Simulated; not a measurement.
A crystal relaxed with r2SCAN has space group I-42m (No. 121) and a = 4.797 Å, c = 9.541 Å.

```tsv
atom	site	x	y	z
Xx	4d	0.0000	0.5000	0.2500
P	8i	0.2235	0.7765	0.3658
Xx	2b	0.5000	0.5000	0.0000
Al	2a	0.0000	0.0000	0.0000
```

With r2SCAN the valence top lies at Γ and the conduction bottom at Γ–M (0.20 of the way from Γ), 1.14 eV higher; the smallest vertical gap, at Γ, is 1.18 eV. The HSE06 gap is indirect, 1.63 eV (Γ to Γ–M (0.20 of the way from Γ)), below the direct gap of 1.65 eV at Γ. Meshes: r2SCAN 8×8×8, HSE06 4×4×4. r2SCAN's ε∞ is 9.2 in all directions.

Q: Which element is Xx?
A. Tl
B. In
C. Ga
D. B

A: D. Xx is B: AlB3P4, ordered on the zincblende lattice (I-42m) with 8 atoms a cell. B has 4 P at 2.03 Å; P has 3 B at 1.98–2.03 Å and 1 Al at 2.27 Å; B has 4 P at 1.98 Å; Al has 4 P at 2.27 Å.

The cell comes from a prototype generator: it can be a known phase or a hypothetical one. Spin polarisation is off.

Where an edge lies off the special points, it is a point of the mesh or the k point where a search put PBE's edge or least direct gap, reused for the other functionals, whose own edges may lie a little apart.

The meshes of the hybrids are coarse, so their gaps aren't converged to the digits shown.

Time and hardware: 7 timed runs behind this (inputs of 8 atoms) took 8.2 s to 2.6 min of wall time each (median 40 s), on 4 threads of Arm Neoverse V2. Among them: PBE band structure, 8.2 s; r2SCAN single point, 11 s; r2SCAN relaxation, 32 s; PBE relaxation, 40 s; HSE06 single point, 66 s. This isn't a like-for-like benchmark. The hosts were shared with other jobs. The program was a development build.
